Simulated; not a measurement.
Computed with an electronic-structure code, DFT PBE, scalar-relativistic, plane waves, PAW. All cells share a 420 eV cutoff and Γ-centred k meshes spaced at most about 0.3 Å⁻¹ (about 0.25 or finer for metals, 2π included). No spin polarisation.

All energies are static (0 K, no zero-point motion).

Two relaxed structures of La2SbAs3:

A.

Space group P6/mmm (No. 191). a = 5.982 Å, b = 5.982 Å, c = 5.169 Å, α = 90.00°, β = 90.00°, γ = 120.00°
```
atom  site  symmetry       x       y       z
  La    2c      -6m2  0.3333  0.6667  0.0000
  Sb    1a     6/mmm  0.0000  0.0000  0.0000
  As    3g       mmm  0.5000  0.0000  0.5000
```

B.

Space group P-6m2 (No. 187). a = 4.709 Å, b = 4.709 Å, c = 8.207 Å, α = 90.00°, β = 90.00°, γ = 120.00°
```tsv
atom	site	symmetry	x	y	z
La	2h	3m.	0.3333	0.6667	0.7644
Sb	1f	-6m2	0.6667	0.3333	0.5000
As	1e	-6m2	0.6667	0.3333	0.0000
As	1b	-6m2	0.0000	0.0000	0.5000
As	1a	-6m2	0.0000	0.0000	0.0000
```

Task: Which would you expect to be lower, and how large is the difference?

Result: B is lower, by 109 meV/atom. A has space group P6/mmm (No. 191), 26.7 Å³/atom and no gap on its mesh; B has space group P-6m2 (No. 187), 26.3 Å³/atom and no gap. The shortest distance is 2.99 Å (As–As) in A and 2.72 Å (Sb–As and As–As) in B. In A, La is surrounded by 6 As at 3.11 Å, 3 Sb at 3.45 Å and 3 La at 3.45 Å; around Sb lie 6 La at 3.45 Å and 12 As at 3.95 Å; As has 4 As at 2.99 Å, 4 La at 3.11 Å and 4 Sb at 3.95 Å. In B, La is surrounded by 9 As at 3.34–3.48 Å, 3 Sb at 3.48 Å and 1 La at 3.87 Å; Sb is surrounded by 3 As at 2.72 Å and 6 La at 3.48 Å; As on its first site is surrounded by 3 As at 2.72 Å and 6 La at 3.34 Å; 2 more sites not described. Both come from invented guesses.

These runs have no spin–orbit coupling, which can matter for Sb. Cells relaxed within their symmetry can be saddle points.
